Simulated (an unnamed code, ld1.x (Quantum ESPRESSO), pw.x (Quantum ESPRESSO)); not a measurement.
## pw.x on diamond Re: one setting changed

Potential: norm-conserving Troullier–Martins (Kleinman–Bylander form), ld1.x (Quantum ESPRESSO) 7.5, PBE; core [Xe] 4f14, reference 5d5 6s2 6p0; waves: 6s (bound): rc 2.30 bohr; 6p (bound, empty): rc 3.65 bohr; 5d (bound): rc 1.60 bohr; local part: all-electron potential smoothed inside 3.00 bohr (lloc = -1); core correction: Bessel-smoothed model core, default radius (core density twice the valence density).

The reference run (k-mesh 8³, cutoffs 70/280 Ry, Fermi–Dirac 0.01 Ry, mixing_beta 0.4, conv_thr 1e-9, no spin) gives 1.13 GPa at 22.585 Å³/atom, where all-electron LAPW gives -0.13 GPa. This run, with its own iteration cap, changes electron_maxstep to 4, a wrong or extreme entry chosen on purpose.

```
&control
  calculation='scf', prefix='x', pseudo_dir='./', outdir='./tmp', tstress=.true., disk_io='none'
/
&system
  ibrav=0, nat=2, ntyp=1, ecutwfc=70, ecutrho=280, nbnd=15,
  occupations='smearing', smearing='fd', degauss=0.01
/
&electrons
  conv_thr=1e-09, mixing_beta=0.4, electron_maxstep=4
/
ATOMIC_SPECIES
Re 1.0 Re.UPF
CELL_PARAMETERS angstrom
  0.00000000 2.82665864 2.82665864
  2.82665864 0.00000000 2.82665864
  2.82665864 2.82665864 0.00000000
ATOMIC_POSITIONS crystal
Re 0.0000 0.0000 0.0000
Re 0.2500 0.2500 0.2500
K_POINTS automatic
8 8 8 0 0 0
```

```bash
pw.x < Re.scf.in > Re.scf.out
```

How does the run end?

It does not reach self-consistency within its iteration cap.

```
Message from routine setup:
     using ibrav=0 with symmetry is DISCOURAGED, use correct ibrav instead
     lattice parameter (alat)  =       7.5542  a.u.
     unit-cell volume          =     304.8223 (a.u.)^3
     number of electrons       =        14.00
     number of Kohn-Sham states=           15
     kinetic-energy cutoff     =      70.0000  Ry
     charge density cutoff     =     280.0000  Ry
     scf convergence threshold =      1.0E-09
     Exchange-correlation= PBE
     number of k points=    29  Fermi-Dirac smearing, width (Ry)=  0.0100
     iteration #  1     ecut=    70.00 Ry     beta= 0.40
     total energy              =    -106.24763552 Ry
     estimated scf accuracy    <       0.06925738 Ry
     iteration #  2     ecut=    70.00 Ry     beta= 0.40
     total energy              =    -106.24145960 Ry
     estimated scf accuracy    <       0.01905190 Ry
     iteration #  3     ecut=    70.00 Ry     beta= 0.40
     total energy              =    -106.24262717 Ry
     estimated scf accuracy    <       0.00015749 Ry
     iteration #  4     ecut=    70.00 Ry     beta= 0.40
     total energy              =    -106.24267314 Ry
     estimated scf accuracy    <       0.00000919 Ry
     convergence NOT achieved after   4 iterations: stopping
     Message from routine punch:
     Nothing written, as per user request (disk_io='none')
```

The run took about 14 s on one core of a shared host (Neoverse-V1, 32 threads, 247 GiB, load 26).
